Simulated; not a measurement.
CuYO2 (3R delafossite), relaxed with r2SCAN, was run under altered settings. All numbers are computed, without spin polarisation but where a row says otherwise.

```xyz
4
Lattice="1.7666 1.0199 5.6653 -1.7666 1.0199 5.6653 0.0000 -2.0398 5.6653" Properties=species:S:1:pos:R:3 pbc="T T T"
Cu    0.0000    0.0000    0.0000
Y     0.0000    0.0000    8.4980
O     0.0000    0.0000    1.8085
O     0.0000    0.0000   15.1875
```

The base run's other keys:
```yaml
kpoints:
  mp_grid: { grid: [4, 4, 4] }
hamiltonian:
  xc: hse06
scf:
  occupations: { method: fixed }
  n_extra_bands: 5
```

It takes 15 iterations with 1189 plane waves at 420 eV and 13 k points, and leaves a mean stress of +0.36 GPa. The gap over this mesh is 4.013 eV.

Outcomes, with energy and stress as changes against the base:
```tsv
setting	outcome	ΔF (meV/atom)	Δ mean stress (GPa)	gap on the mesh (eV)	iterations
PBE hybrid, exx coeff 0.5, omega 0.2078 1/Å	converged	–	-1.9	5.438	24
hamiltonian.xc: hiss	refused	–	–	–	–
scf.max_iter: 2	not converged	–	–	–	4
magnetization.initial_magnetization: 0.5	refused	–	–	–	–
```
A dash marks a value that wasn't obtained or can't be compared. Stress is positive in compression.

- PBE hybrid, exx coeff 0.5, omega 0.2078 1/Å. That is 50 % exact exchange, screened with ω = 0.2078 1/Å, against HSE06's 25 % screened at 0.208 1/Å. The mean stress moves by -1.9 GPa and the gap on the mesh by +1.426 eV (to 5.438). Totals of different functionals aren't comparable.
- hamiltonian.xc: hiss. The input is refused before any iteration. Error: inconsistent input (scf.exx.singularity, hamiltonian.xc): left to auto with a screened hybrid — auto would keep the own limit of the kernel of several ranges that all end (none), and with it the interaction's periodic images, which move energies and levels by what the mesh and the cell leave; type `singularity […]
- scf.max_iter: 2. The run did not converge. It stopped after 4 iterations; the base needs 15. Nothing that it printed is a property of the solid. Error: did not converge after 2 iterations: dr2 = 5.33e-1 (threshold 1.00e-7), under the density mixer `msr1`, which `scf.mixing.algorithm: auto` chose by the deck's other keys (type `scf.mixing.algorithm: msr1` to keep it); this is the SCF of exchange-loop cycle 1 […]
- magnetization.initial_magnetization: 0.5. It is rejected at once. Error: inconsistent input (scf.occupations.method, magnetization): a σ = 0 step fill (method: fixed, or a smearing width below the step floor) with no hard lock on the total moment puts the same N_el/2 bands in each spin channel, which gives a total moment of zero, but the starting moments sum to +0.5000 μB […]

The stress of a hybrid is loosely converged in these runs.

The meshes of the hybrids are coarse, so their gaps aren't converged to the digits shown.
